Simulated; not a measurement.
Method: DFT PBE, scalar-relativistic, plane waves, PAW. Several structures of SrCa2 were relaxed, and the powder pattern of one of them was computed from 10° to 70° in 2θ (λ = 1.5406 Å; lines under 1 % are left out).

Cu Kα1 powder pattern (kinematic, no thermal factors).
```json
{"2θ (°)": "15.81", "relative intensity": "22"}
{"2θ (°)": "27.57", "relative intensity": "91"}
{"2θ (°)": "27.88", "relative intensity": "100"}
{"2θ (°)": "31.94", "relative intensity": "4"}
{"2θ (°)": "39.61", "relative intensity": "38"}
{"2θ (°)": "42.69", "relative intensity": "4"}
{"2θ (°)": "46.58", "relative intensity": "7"}
{"2θ (°)": "48.75", "relative intensity": "18"}
{"2θ (°)": "48.94", "relative intensity": "40"}
{"2θ (°)": "49.50", "relative intensity": "3"}
{"2θ (°)": "54.99", "relative intensity": "24"}
{"2θ (°)": "56.92", "relative intensity": "11"}
{"2θ (°)": "57.60", "relative intensity": "2"}
{"2θ (°)": "59.48", "relative intensity": "2"}
{"2θ (°)": "64.55", "relative intensity": "17"}
{"2θ (°)": "65.02", "relative intensity": "2"}
{"2θ (°)": "69.72", "relative intensity": "11"}
```

Question: Which structure gives it?
A. Space group P4/nmm (No. 129), tetragonal, a = 5.475 Å, c = 9.760 Å. Sr is surrounded by 5 Ca at 3.89–3.91 Å and 4 Ca at 4.21 Å; around Ca on a site of symmetry -4m2 lie 8 Ca at 3.83–3.87 Å and 4 Sr at 4.21 Å; Ca on a site of symmetry 4mm has 4 Ca at 3.83 Å and 5 Sr at 3.89–3.91 Å.
B. Space group Immm (No. 71), orthorhombic, a = 4.034 Å, b = 5.665 Å, c = 12.094 Å. Around Sr lie 10 Ca at 3.99–4.04 Å and 2 Sr at 4.03 Å; Ca is surrounded by 7 Ca at 3.98–4.12 Å and 5 Sr at 3.99–4.04 Å.
C. Space group Fm-3m (No. 225), cubic, a = 12.156 Å. Sr on a site of symmetry m-3m is surrounded by 6 Ca at 3.44 Å; around Sr on a site of symmetry -43m lie 12 Ca at 4.32 Å; around Ca lie 1 Sr at 3.44 Å, 4 Ca at 3.73 Å and 4 Sr at 4.32 Å.
D. Space group P6/mmm (No. 191), hexagonal, a = 6.465 Å, c = 3.896 Å. Sr is surrounded by 2 Sr at 3.90 Å and 12 Ca at 4.21 Å; Ca has 5 Ca at 3.73–3.90 Å and 6 Sr at 4.21 Å.

Answer: D. Its strongest line, at 2θ = 27.88°, has d = λ/(2 sin θ) = 3.198 Å and is the (1 0 1) reflection of the conventional P6/mmm cell with a = 6.465 Å, c = 3.896 Å. The others have their strongest lines at 29.4° (A); 27.1° (B); 29.4° (C).

The cells needn't be stable.
